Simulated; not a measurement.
Theory: DFT PBE, scalar-relativistic, plane waves, PAW. Cutoff 420 eV, Γ-centred meshes of about 0.25 Å⁻¹ or finer for metals and 0.3 Å⁻¹ for insulators (2π included), Gaussian smearing. No spin polarisation.

All energies are static (0 K, no zero-point motion).

Compare these two cells of B2Pd3Pt, each relaxed at this level.

1.

Space group Fmm2 (No. 42). a = 4.945 Å, b = 7.554 Å, c = 7.786 Å, α = 90.00°, β = 90.00°, γ = 90.00°
```
atom  site  symmetry       x       y       z
   B    8b       ..2  0.2500  0.2500  0.9952
  Pd    4a       mm2  0.5000  0.0000  0.5754
  Pd    8c       m.. 0.0000  0.8218  0.7515
  Pt    4a       mm2  0.5000  0.0000  0.9314
```

2.

Space group P-4m2 (No. 115). a = 3.827 Å, b = 3.827 Å, c = 5.332 Å, α = 90.00°, β = 90.00°, γ = 90.00°
```tsv
atom	site	symmetry	x	y	z
B	2g	2mm.	0.0000	0.5000	0.7955
Pd	1b	-4m2	0.5000	0.5000	0.0000
Pd	2g	2mm.	0.0000	0.5000	0.4184
Pt	1a	-4m2	0.0000	0.0000	0.0000
```

Question: Which would you expect to be lower, and how large is the difference?

Answer: Cell 2 is lower, by 78 meV/atom. Cell 1 has space group Fmm2 (No. 42), 12.1 Å³/atom and no gap on its mesh; cell 2 has space group P-4m2 (No. 115), 13.0 Å³/atom and no gap. Counting B atoms around Pd and Pt (those within 1.25 times the shortest such distance or 1.15 times the sum of covalent radii, 1.27 where that leaves under three; a slash parts the counts of unlike sites), cell 1 has Pd 4, Pt 4 and cell 2 has Pd 1/4, Pt 4. The lower one is the more open, so pressure narrows the difference. Both come from trial cells of a structure search, whose lowest cell (Pm, 13.0 Å³/atom) lies 133 meV/atom below the lower of the two.

Spin–orbit coupling, which can matter for Pt, is left out. Trial moments fell under 0.15 μB along the way in Fmm2 and P-4m2; another start might hold them. Cells relaxed within their symmetry can be saddle points. Some types were kept out of the candidates beforehand, so the set may lack a known form.

Wall times with 6 atoms in the input, where recorded: PBE single point (2 runs), 14 to 41 s each; PBE cell relaxation (3 runs), 73 s to 3.7 min each. They ran on one thread of Intel Xeon 6975P-C (Granite Rapids). Launch command: `dft run input.yaml --threads 1 --pin off --max-ram 2560MiB --backend cpu --events-out ev --progress --plain --runs-dir out`. This isn't a like-for-like benchmark. The hosts were shared with other jobs. The program was a development build.
